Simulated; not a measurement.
Method: DFT PBE, scalar-relativistic, plane waves, PAW. Settings: cutoff 420 eV, Γ-centred meshes spaced at most about 0.3 Å⁻¹, and about 0.25 Å⁻¹ or finer for metals (2π included), Gaussian smearing. No spin polarisation in the final relaxations.

These are static total energies at zero pressure.

Two forms of CoSi8Ni3 were relaxed alike.

A.

```
Co Si Ni
1.0
     3.83678    0.00000    0.00000
     0.00000    3.83678    0.00000
     0.00000    0.00000   10.75346
Co Si Ni
1 8 3
Direct
  0.50000 0.50000 0.50000
  0.50000 0.00000 0.87419
  0.00000 0.50000 0.12581
  0.50000 0.00000 0.37794
  0.00000 0.50000 0.62206
  0.50000 0.00000 0.12581
  0.00000 0.50000 0.37794
  0.50000 0.00000 0.62206
  0.00000 0.50000 0.87419
  0.00000 0.00000 0.75156
  0.50000 0.50000 0.00000
  0.00000 0.00000 0.24844
```

B.

```
Co Si Ni
1.0
     5.40964    0.00000    0.00000
     0.00000    5.40964    0.00000
     0.00000    0.00000    5.40964
Co Si Ni
1 8 3
Direct
  0.00000 0.00000 0.00000
  0.75198 0.24802 0.75198
  0.24802 0.24802 0.24802
  0.75198 0.75198 0.24802
  0.24802 0.75198 0.75198
  0.24802 0.75198 0.24802
  0.75198 0.75198 0.75198
  0.24802 0.24802 0.75198
  0.75198 0.24802 0.24802
  0.50000 0.00000 0.50000
  0.50000 0.50000 0.00000
  0.00000 0.50000 0.50000
```

Problem. Which placement of the atoms is lower in energy, and by how much?

Solution. They are level within the accuracy (3 meV/atom apart, with B the lower in these runs). The two share one framework of sites and differ in which element sits where. A has space group P4/mmm (No. 123), 13.2 Å³/atom and no gap on its mesh; B has space group Pm-3m (No. 221), 13.2 Å³/atom and no gap. Counting Si atoms around Co and Ni (those within 1.25 times the shortest such distance or 1.15 times the sum of covalent radii), A and B both have Co 8, Ni 8. Both come from invented guesses.

For metals, differences of a few meV/atom aren't resolved. Trial moments died out on the coarse mesh in P4/mmm and Pm-3m; another magnetic start might hold. With atoms moved at random, P4/mmm came back. Other cells relaxed within their symmetry can be saddle points.

Wall time of the runs with 12 atoms in the input, where recorded: PBE single point (2 runs), 18 to 24 s each; PBE cell relaxation (2 runs), 75 s to 2 min each. They ran on one thread of Intel Xeon 6975P-C (Granite Rapids). Launch command: `dft run input.yaml --threads 1 --pin off --max-ram 2560MiB --backend cpu --events-out ev --progress --plain --runs-dir out`. This isn't a like-for-like benchmark. The hosts were shared, so the times are rough. The program was a development build.
